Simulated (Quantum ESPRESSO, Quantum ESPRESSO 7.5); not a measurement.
**BP, zinc blende or diamond type, strained in the (001) plane: a series in biaxial strain in the plane**

Wanted: a table for BP, zinc blende or diamond type, strained in the (001) plane against biaxial strain in the plane, and what can be fitted to it.

Calculated with Quantum ESPRESSO 7.5; plane-wave DFT, PBE, GBRV ultrasoft pseudopotentials.

## (1) Set-up

The structure is cubic, space group F-43m (No. 216). Conventional cell: a = 4.550 Å, b = 4.550 Å, c = 4.550 Å, α = 90.00°, β = 90.00°, γ = 90.00°. Nearest to B lie 4 P at 1.97 Å. Nearest to P lie 4 B at 1.97 Å. Farther neighbours are not listed.

Set-up: The cubic cell is relaxed first; each member is held at its strain in the plane while the axis along [001] relaxes. pwcond (ikind = 0) gives the complex bands along [001] at three points across. Fixed occupations.

Members -2, -1, 0, 1 and 2 took the same steps and show in the table alone.

## (2) Relaxing cell and ions of the reference

The bulk crystal is relaxed in cell and atoms; the members are built on its lattice constants.

ref.vc.in

```
&control
  prefix = 'ref.vc'
  outdir = './out'
  pseudo_dir = './pseudo'
  nstep = 40
  forc_conv_thr = 0.001
  calculation = 'vc-relax'
/
&system
  ibrav = 0
  nat = 4
  ntyp = 2
  ecutwfc = 50
  ecutrho = 250
  occupations = 'fixed'
/
&electrons
  conv_thr = 1e-10
  mixing_beta = 0.6
  electron_maxstep = 120
/
&ions
/
&cell
  press_conv_thr = 0.2
/
ATOMIC_SPECIES
  B   10.8100  b_pbe_v1.4.uspp.F.UPF
  P   30.9738  p_pbe_v1.5.uspp.F.UPF
CELL_PARAMETERS angstrom
  3.21733585439879 0.00000000000000 0.00000000000000
  0.00000000000000 3.21733585439879 0.00000000000000
  0.00000000000000 0.00000000000000 4.55000000000000
ATOMIC_POSITIONS crystal
  B   0.000000000000 0.000000000000 0.000000000000
  P   0.500000000000 0.000000000000 0.250000000000
  B   0.500000000000 0.500000000000 0.500000000000
  P   0.000000000000 0.500000000000 0.750000000000
K_POINTS automatic
  8 8 6 0 0 0
```

The run is started by

```bash
OMP_NUM_THREADS=1 mpirun -n 4 pw.x -nk 4 -in ref.vc.in > ref.vc.out
```

The program printed:

```text
Program PWSCF v.7.5 starts
[citation notice left out]

     Parallel version (MPI & OpenMP), running on       4 processor cores
     Number of MPI processes:                 4
     Threads/MPI process:                     1

     MPI processes distributed on     1 nodes
[...]
Current dimensions of program PWSCF are:
     Max number of different atomic species (ntypx) = 10
     Max number of k-points (npk) =  40000
     Max angular momentum in pseudopotentials (lmaxx) =  4
     Found identity + ( -0.5000 -0.5000 -0.5000) symmetry
     This is a supercell, fractional translations are disabled
     Message from routine setup:
     using ibrav=0 with symmetry is DISCOURAGED, use correct ibrav instead

     K-points division:     npool     =       4
     Subspace diagonalization in iterative solution of the eigenvalue problem:
     a serial algorithm will be used

     G-vector sticks info
     --------------------
     sticks:   dense  smooth     PW     G-vecs:    dense   smooth      PW
     Sum         749     593    185                21351    15271    2661

     Using Slab Decomposition

     bravais-lattice index     =            0
     lattice parameter (alat)  =       6.0799  a.u.
     unit-cell volume          =     317.8343 (a.u.)^3
     number of atoms/cell      =            4
     number of atomic types    =            2
     number of electrons       =        16.00
     number of Kohn-Sham states=            8
     kinetic-energy cutoff     =      50.0000  Ry
     charge density cutoff     =     250.0000  Ry
     scf convergence threshold =      1.0E-10
     mixing beta               =       0.6000
     number of iterations used =            8  plain     mixing
     energy convergence thresh.=      1.0E-04
     force convergence thresh. =      1.0E-03
     press convergence thresh. =      2.0E-01
     Exchange-correlation=  SLA  PW   PBX  PBC
                           (   1   4   3   4   0   0   0)
     nstep                     =           40

     celldm(1)=   6.079884  celldm(2)=   0.000000  celldm(3)=   0.000000
     celldm(4)=   0.000000  celldm(5)=   0.000000  celldm(6)=   0.000000

     crystal axes: (cart. coord. in units of alat)
               a(1) = (   1.000000   0.000000   0.000000 )
               a(2) = (   0.000000   1.000000   0.000000 )
               a(3) = (   0.000000   0.000000   1.414214 )

     reciprocal axes: (cart. coord. in units 2 pi/alat)
               b(1) = (  1.000000  0.000000  0.000000 )
               b(2) = (  0.000000  1.000000  0.000000 )
               b(3) = (  0.000000  0.000000  0.707107 )

     PseudoPot. # 1 for B  read from file:
     ./pseudo/b_pbe_v1.4.uspp.F.UPF
     Pseudo is Ultrasoft + core correction, Zval =  3.0
     Generated by new atomic code, or converted to UPF format
     Using radial grid of  781 points,  4 beta functions with:
                l(1) =   0
                l(2) =   0
                l(3) =   1
                l(4) =   1
     Q(r) pseudized with  8 coefficients,  rinner =    1.100   1.100   1.100

     PseudoPot. # 2 for P  read from file:
     ./pseudo/p_pbe_v1.5.uspp.F.UPF
     Pseudo is Ultrasoft + core correction, Zval =  5.0
     Generated by new atomic code, or converted to UPF format
     Using radial grid of  903 points,  6 beta functions with:
                l(1) =   0
                l(2) =   0
                l(3) =   1
                l(4) =   1
                l(5) =   2
                l(6) =   2
     Q(r) pseudized with  8 coefficients,  rinner =    1.300   1.300   1.300
                                                       1.300   1.300

     atomic species   valence    mass     pseudopotential
     B                 3.00    10.81000     B ( 1.00)
     P                 5.00    30.97380     P ( 1.00)

      8 Sym. Ops. (no inversion) found

   Cartesian axes

     site n.     atom                  positions (alat units)
         1        B      tau(   1) = (   0.0000000   0.0000000   0.0000000  )
         2        P      tau(   2) = (   0.5000000   0.0000000   0.3535534  )
         3        B      tau(   3) = (   0.5000000   0.5000000   0.7071068  )
         4        P      tau(   4) = (   0.0000000   0.5000000   1.0606602  )

     number of k points=    60
                       cart. coord. in units 2pi/alat
        k(    1) = (   0.0000000   0.0000000   0.0000000), wk =   0.0052083
        k(    2) = (   0.0000000   0.0000000   0.1178511), wk =   0.0104167
        k(    3) = (   0.0000000   0.0000000   0.2357023), wk =   0.0104167
        k(    4) = (   0.0000000   0.0000000  -0.3535534), wk =   0.0052083
        k(    5) = (   0.0000000   0.1250000   0.0000000), wk =   0.0208333
        k(    6) = (   0.0000000   0.1250000   0.1178511), wk =   0.0416667
        k(    7) = (   0.0000000   0.1250000   0.2357023), wk =   0.0416667
        k(    8) = (   0.0000000   0.1250000  -0.3535534), wk =   0.0208333
        k(    9) = (   0.0000000   0.2500000   0.0000000), wk =   0.0208333
        k(   10) = (   0.0000000   0.2500000   0.1178511), wk =   0.0416667
[...]
k(   60) = (  -0.5000000  -0.5000000  -0.3535534), wk =   0.0052083

     Dense  grid:    21351 G-vectors     FFT dimensions: (  32,  32,  45)

     Smooth grid:    15271 G-vectors     FFT dimensions: (  27,  27,  40)

     Estimated max dynamical RAM per process >      39.43 MB

     Estimated total dynamical RAM >     142.08 MB

     Initial potential from superposition of free atoms

     starting charge      15.9991, renormalised to      16.0000
     Starting wfcs are   16 randomized atomic wfcs

     total cpu time spent up to now is        1.0 secs

     per-process dynamical memory:    26.6 Mb

     Self-consistent Calculation

     iteration #  1     ecut=    50.00 Ry     beta= 0.60
     Davidson diagonalization with overlap
     ethr =  1.00E-02,  avg # of iterations =  2.0

     total cpu time spent up to now is        1.2 secs

     total energy              =     -43.90455215 Ry
     estimated scf accuracy    <       0.27402892 Ry

     iteration #  2     ecut=    50.00 Ry     beta= 0.60
[...]
total energy              =     -43.94570844 Ry
     estimated scf accuracy    <       0.01338786 Ry

     iteration #  3     ecut=    50.00 Ry     beta= 0.60
[...]
total energy              =     -43.94648153 Ry
     estimated scf accuracy    <       0.00184580 Ry

     iteration #  4     ecut=    50.00 Ry     beta= 0.60
[...]
P                0.0000000000        0.5000000000        0.7499994403
End final coordinates

[...]
Final scf calculation at the relaxed structure.
     The G-vectors are recalculated for the final unit cell
     Results may differ from those at the preceding step.

     G-vector sticks info
     --------------------
     sticks:   dense  smooth     PW     G-vecs:    dense   smooth      PW
     Sum         741     593    185                21231    15159    2661

     Using Slab Decomposition

     bravais-lattice index     =            0
     lattice parameter (alat)  =       6.0799  a.u.
     unit-cell volume          =     317.0609 (a.u.)^3
     number of atoms/cell      =            4
     number of atomic types    =            2
     number of electrons       =        16.00
     number of Kohn-Sham states=            8
     kinetic-energy cutoff     =      50.0000  Ry
     charge density cutoff     =     250.0000  Ry
     scf convergence threshold =      1.0E-12
     mixing beta               =       0.6000
     number of iterations used =            8  plain     mixing
     press convergence thresh. =      2.0E-01
     Exchange-correlation=  SLA  PW   PBX  PBC
                           (   1   4   3   4   0   0   0)

     celldm(1)=   6.079884  celldm(2)=   0.000000  celldm(3)=   0.000000
     celldm(4)=   0.000000  celldm(5)=   0.000000  celldm(6)=   0.000000

     crystal axes: (cart. coord. in units of alat)
               a(1) = (   0.999230   0.000000   0.000000 )
               a(2) = (   0.000000   0.999230   0.000000 )
               a(3) = (   0.000000   0.000000   1.412947 )

     reciprocal axes: (cart. coord. in units 2 pi/alat)
               b(1) = (  1.000771 -0.000000  0.000000 )
               b(2) = ( -0.000000  1.000771  0.000000 )
               b(3) = (  0.000000  0.000000  0.707741 )

     PseudoPot. # 1 for B  read from file:
     ./pseudo/b_pbe_v1.4.uspp.F.UPF
     Pseudo is Ultrasoft + core correction, Zval =  3.0
     Generated by new atomic code, or converted to UPF format
     Using radial grid of  781 points,  4 beta functions with:
                l(1) =   0
                l(2) =   0
                l(3) =   1
                l(4) =   1
     Q(r) pseudized with  8 coefficients,  rinner =    1.100   1.100   1.100

     PseudoPot. # 2 for P  read from file:
     ./pseudo/p_pbe_v1.5.uspp.F.UPF
     Pseudo is Ultrasoft + core correction, Zval =  5.0
     Generated by new atomic code, or converted to UPF format
     Using radial grid of  903 points,  6 beta functions with:
                l(1) =   0
                l(2) =   0
                l(3) =   1
                l(4) =   1
                l(5) =   2
                l(6) =   2
     Q(r) pseudized with  8 coefficients,  rinner =    1.300   1.300   1.300
                                                       1.300   1.300

     atomic species   valence    mass     pseudopotential
     B                 3.00    10.81000     B ( 1.00)
     P                 5.00    30.97380     P ( 1.00)

      8 Sym. Ops. (no inversion) found

   Cartesian axes

     site n.     atom                  positions (alat units)
         1        B      tau(   1) = (   0.0000000   0.0000000   0.0000000  )
         2        P      tau(   2) = (   0.4996150   0.0000000   0.3532376  )
         3        B      tau(   3) = (   0.4996150   0.4996150   0.7064736  )
         4        P      tau(   4) = (   0.0000000   0.4996150   1.0597096  )

     number of k points=    60
                       cart. coord. in units 2pi/alat
        k(    1) = (   0.0000000   0.0000000   0.0000000), wk =   0.0052083
        k(    2) = (   0.0000000   0.0000000   0.1179568), wk =   0.0104167
        k(    3) = (   0.0000000   0.0000000   0.2359135), wk =   0.0104167
        k(    4) = (   0.0000000   0.0000000  -0.3538703), wk =   0.0052083
        k(    5) = (  -0.0000000   0.1250963   0.0000000), wk =   0.0208333
        k(    6) = (  -0.0000000   0.1250963   0.1179568), wk =   0.0416667
        k(    7) = (  -0.0000000   0.1250963   0.2359135), wk =   0.0416667
        k(    8) = (  -0.0000000   0.1250963  -0.3538703), wk =   0.0208333
        k(    9) = (  -0.0000000   0.2501927   0.0000000), wk =   0.0208333
        k(   10) = (  -0.0000000   0.2501927   0.1179568), wk =   0.0416667
[...]
k(   60) = (  -0.5003853  -0.5003853  -0.3538703), wk =   0.0052083

     Dense  grid:    21231 G-vectors     FFT dimensions: (  32,  32,  45)

     Smooth grid:    15159 G-vectors     FFT dimensions: (  27,  27,  40)

     Estimated max dynamical RAM per process >      39.60 MB

     Estimated total dynamical RAM >     142.83 MB

     Initial potential from superposition of free atoms

     starting charge      15.9991, renormalised to      16.0000
     Starting wfcs are   16 randomized atomic wfcs

     total cpu time spent up to now is       10.7 secs

     per-process dynamical memory:    45.2 Mb

     Self-consistent Calculation

     iteration #  1     ecut=    50.00 Ry     beta= 0.60
     Davidson diagonalization with overlap
     ethr =  1.00E-06,  avg # of iterations = 12.2

     total cpu time spent up to now is       11.4 secs

     total energy              =     -43.88765045 Ry
     estimated scf accuracy    <       0.31378485 Ry

[...]
iteration # 19     ecut=    50.00 Ry     beta= 0.60
[...]
End of self-consistent calculation

          k = 0.0000 0.0000 0.0000 (  1891 PWs)   bands (ev):

    -6.2627  -1.4406   0.5970   5.0480   5.0480   9.1395   9.1395   9.1408

          k = 0.0000 0.0000 0.1180 (  1895 PWs)   bands (ev):

    -6.0965  -2.3764   1.7187   5.2048   5.2048   8.5144   8.5144   8.5778

          k = 0.0000 0.0000 0.2359 (  1900 PWs)   bands (ev):

    -5.6011  -3.6859   3.5569   5.6698   5.6698   7.2052   7.4201   7.4201

          k = 0.0000 0.0000-0.3539 (  1900 PWs)   bands (ev):

    -4.7884  -4.7884   5.4525   5.4525   6.4241   6.4241   6.4241   6.4241

          k =-0.0000 0.1251 0.0000 (  1895 PWs)   bands (ev):

    -6.0759  -1.3826   0.7131   4.1149   5.2034   8.0219   8.3869   9.0424

          k =-0.0000 0.1251 0.1180 (  1889 PWs)   bands (ev):

    -5.9109  -2.2581   1.6876   4.3682   5.3566   6.9746   8.5005   8.7164

[...]
highest occupied level (ev):     9.1408

!    total energy              =     -43.94706611 Ry
     estimated scf accuracy    <          5.0E-13 Ry

     The total energy is the sum of the following terms:
     one-electron contribution =      13.36945574 Ry
     hartree contribution      =       2.54546413 Ry
     xc contribution           =     -17.97217993 Ry
     ewald contribution        =     -41.88980606 Ry

     convergence has been achieved in  19 iterations

     Forces acting on atoms (cartesian axes, Ry/au):

     atom    1 type  1   force =     0.00000000    0.00000000    0.00000000
     atom    2 type  2   force =     0.00000000    0.00000000    0.00000029
     atom    3 type  1   force =     0.00000000    0.00000000    0.00000000
     atom    4 type  2   force =     0.00000000    0.00000000   -0.00000029

     Total force =     0.000000     Total SCF correction =     0.000000
     SCF correction compared to forces is large: reduce conv_thr to get better values

     Computing stress (Cartesian axis) and pressure

          total   stress  (Ry/bohr**3)                   (kbar)     P=        0.01
   0.00000031  -0.00000000   0.00000000            0.05       -0.00        0.00
  -0.00000000   0.00000031   0.00000000           -0.00        0.05        0.00
   0.00000000   0.00000000  -0.00000042            0.00        0.00       -0.06

[...]
=------------------------------------------------------------------------------=
   JOB DONE.
=------------------------------------------------------------------------------=
```

Run time: 18 s. Hardware: 4 MPI ranks of Intel Xeon 6975P-C (Granite Rapids), shared host; peak memory 0.34 GiB; 70 s of CPU time.

Little changed from the start: no atom moved by 0.005 Å and no cell edge by 0.1 %.

 The last row is no step: it is a fresh SCF in the final cell with a new plane-wave basis, +0 meV from the row before.

This step gave:

| Item | Value |
| --- | --- |
| free energy | -597.9303 eV |
| valence top, on the run's zero | 9.141 eV |

(Continued in part 2 of 6.)

[Logs are printed without paths, hosts, clocks, repeated set-up lines and the standing remarks that a program may print on its own settings, such as how far it seeks lower states.]

[Hosts, paths, dates, database ids (printed as entryN), source tags and the programs' standing remarks are cut or masked in the printed files.]

[Maps of the electrostatic potential energy from the unnamed code leave out the sawtooth potential of an applied field or a dipole correction, so their vacuum need not be flat; planar profiles and work functions include it.]
